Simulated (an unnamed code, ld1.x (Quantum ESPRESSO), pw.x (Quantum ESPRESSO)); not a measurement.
**pw.x on bcc Al: one setting changed**

Potential: PAW, ld1.x (Quantum ESPRESSO) 7.5, PBE; core [Ne], reference 3s2 3p1; waves: 3s (bound): rcut 2.00, rcutus 2.15 bohr; 3s channel at 0.15 Ry: rcut 2.00, rcutus 2.15 bohr; 3p (bound): rcut 1.65, rcutus 2.05 bohr; 3p channel at 2.6 Ry: rcut 1.65, rcutus 2.05 bohr; 3d channel at 0.5 Ry: rcut 1.70, rcutus 1.85 bohr; 3d channel at 1.35 Ry: rcut 1.70, rcutus 1.85 bohr; local part: all-electron potential smoothed inside 1.95 bohr (lloc = -1); core correction: Bessel-smoothed model core, default radius (core density twice the valence density); augmentation: PSQ, inside the norm-conserving radii.

The reference run (k-mesh 14³, cutoffs 40/320 Ry, Fermi–Dirac 0.01 Ry, mixing_beta 0.4, conv_thr 1e-9, no spin) gives 0.07 GPa at 16.945 Å³/atom, where all-electron LAPW gives 0.07 GPa. This run, with its own iteration cap, changes degauss to 0, a wrong or extreme entry chosen on purpose.

```
&control
  calculation='scf', prefix='x', pseudo_dir='./', outdir='./tmp', tstress=.true., disk_io='none'
/
&system
  ibrav=0, nat=1, ntyp=1, ecutwfc=40, ecutrho=320, nbnd=8,
  occupations='smearing', smearing='fd', degauss=0
/
&electrons
  conv_thr=1e-09, mixing_beta=0.4, electron_maxstep=70
/
ATOMIC_SPECIES
Al 1.0 Al.UPF
CELL_PARAMETERS angstrom
  -1.61805716 1.61805716 1.61805716
  1.61805716 -1.61805716 1.61805716
  1.61805716 1.61805716 -1.61805716
ATOMIC_POSITIONS crystal
Al 0.0000 0.0000 0.0000
K_POINTS automatic
14 14 14 0 0 0
```

```bash
pw.x < Al.scf.in > Al.scf.out
```

Problem. How does the run end?

Solution. It stops with "set_occupations: smearing requires a value for gaussian broadening (degauss)".

```
Error in routine  set_occupations (1):
      smearing requires a value for gaussian broadening (degauss)
```

The run took about 0.5 s on one core of a shared host (Intel(R) Xeon(R) Platinum 8375C CPU @ 2.90GHz, 128 threads, 992 GiB, load 81).
